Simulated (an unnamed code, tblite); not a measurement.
TlAgS2: GFN1-xTB, run from Python

These are simulated results from tblite 0.8.0, not measurements. The cell was built from a prototype and was relaxed with r2SCAN in plane waves (unnamed code). It may be hypothetical. All runs are without spin polarisation.

Space group P3m1 (No. 156), trigonal; conventional cell a = 4.193 Å, c = 6.810 Å, 25.93 Å³ an atom. Ag is surrounded by 4 S at 2.49–2.63 Å; Tl is surrounded by 4 S at 2.49–2.66 Å; S is surrounded by 1 Ag at 2.63 Å and 3 Tl at 2.66 Å; S is surrounded by 1 Tl at 2.49 Å and 3 Ag at 2.49 Å.

tblite solves periodic systems at the zone centre alone, so the script builds a cluster of 3×3×2 conventional cells (72 atoms), which folds in a coarse mesh of k points.

The script, run.py:

```python
import json
from ase import Atoms
from ase.build import make_supercell
from ase.units import Bohr, GPa, Hartree
from tblite.interface import Calculator

atoms = Atoms(['Ag', 'Tl', 'S', 'S'],
              cell=[[4.19324902, 0.0, 0.0], [-2.09662451, 3.63146017, 0.0], [0.0, 0.0, 6.81028648]],
              scaled_positions=[[0.333333333, 0.666666667, -0.024089547], [0.666666667, 0.333333333, 0.523469551], [0.333333333, 0.666666667, 0.361445897], [0.666666667, 0.333333333, 0.889174099]],
              pbc=True)
cluster = make_supercell(atoms, [[3, 0, 0], [0, 3, 0], [0, 0, 2]])
calc = Calculator('GFN1-xTB', cluster.numbers, cluster.positions / Bohr, lattice=cluster.cell[:] / Bohr, periodic=cluster.pbc)
calc.set('temperature', 0.02 / Hartree)
calc.set('max-iter', 150)
res = calc.singlepoint()
levels = res.get('orbital-energies') * Hartree
nv = round(res.get('orbital-occupations').sum() / 2)
cells = len(cluster) // len(atoms)
out = {'energy_per_cell': res.get('energy') * Hartree / cells, 'homo': levels[nv - 1], 'lumo': levels[nv],
       'stress': (-res.get('virial') * Hartree / cluster.get_volume() / GPa).tolist(), 'charges': res.get('charges')[:len(atoms)].tolist(), 'electrons': 2 * nv / cells}
json.dump(out, open('results.json', 'w'))
for key, value in out.items():
    print(key, value)
```

Command: `python run.py`.

Output:

```
------------------------------------------------------------
  cycle        total energy    energy error   density error
------------------------------------------------------------
      1     -222.0443769970  -2.2173686E+02   7.8699767E-01
      2     -226.1001794410  -4.0558024E+00   3.9269159E-01
      3     -226.8084436677  -7.0826423E-01   2.4119322E-01
      4     -226.9974241177  -1.8898045E-01   7.6786305E-02
      5     -226.8399138063   1.5751031E-01   5.5499861E-02
      6     -226.3430800257   4.9683378E-01   8.3298533E-02
      7     -227.0284979596  -6.8541793E-01   2.2944907E-02
      8     -227.0913189989  -6.2821039E-02   2.5212446E-03
      9     -227.0915230861  -2.0408723E-04   1.3841937E-03
     10     -227.0911961663   3.2691980E-04   2.1465796E-03
     11     -227.0917076703  -5.1150401E-04   6.2621518E-04
     12     -227.0917511236  -4.3453245E-05   8.4276152E-05
     13     -227.0917468859   4.2377283E-06   2.0162935E-04
     14     -227.0917480829  -1.1970832E-06   1.7351485E-04
     15     -227.0917503047  -2.2217145E-06   1.0626600E-04
     16     -227.0917516027  -1.2980175E-06   1.7318964E-05
     17     -227.0917516284  -2.5712495E-08   8.9470172E-06
------------------------------------------------------------

energy_per_cell -343.3045175838769
homo -8.87278460412263
lumo -8.872784600351894
stress [[1.626827726421729, 8.2784064473121e-06, 1.864569729013533e-07], [8.278406447298103e-06, 1.6268373883531044, -1.1011121694130807e-07], [1.8645697295566775e-07, -1.1011121696266552e-07, -0.6578214525001629]]
charges [0.1404427920161666, 0.41610870558535995, -0.26803055697887024, -0.28851993294032174]
electrons 26.0
```

The cycle table is in hartree for the whole cluster, and the lines after it are in eV (the energy for one cell). The printed stress is in GPa and positive in compression, and the pressure is its mean diagonal.

GFN1-xTB gives no gap at the points read. On the same cell, plane-wave PBE (unnamed code, 12×12×4 k points and the special points) gives no gap (an overlap of 0.31 eV at the points read) and r2SCAN no gap (an overlap of 0.28 eV at the points read); on shared hosts these took about 37 and 92 core-seconds on the 4-atom cell. Spin-orbit coupling, left out in all these runs, can cut or reorder the gap by tenths of an eV, up to about 1 eV with Pb or Bi.

The same script was run on cells scaled at fixed shape and fractional coordinates:

```tsv
volume (Å³/atom)	energy (meV/atom)	pressure (GPa, positive in compression)	gap (eV)
22.81	111.5	11.88	0.00
24.37	29.3	5.42	0.00
25.93	0.0	0.87	0.00
27.48	8.4	-2.41	0.00
29.04	44.0	-4.80	0.00
```

A Birch-Murnaghan fit puts the minimum at 26.29 Å³/atom, 1.4 % above the given cell, with a bulk modulus of 60.3 GPa at fixed shape.

xTB was fitted mostly to molecules, and a small cluster samples few k points, so gaps, pressures and kinks along a curve can be far from a solid's.

Spin-orbit coupling is left out; in compounds of Pb, Bi, Tl or Hg it can lower a gap by up to about 1 eV, split its edges or invert the bands.
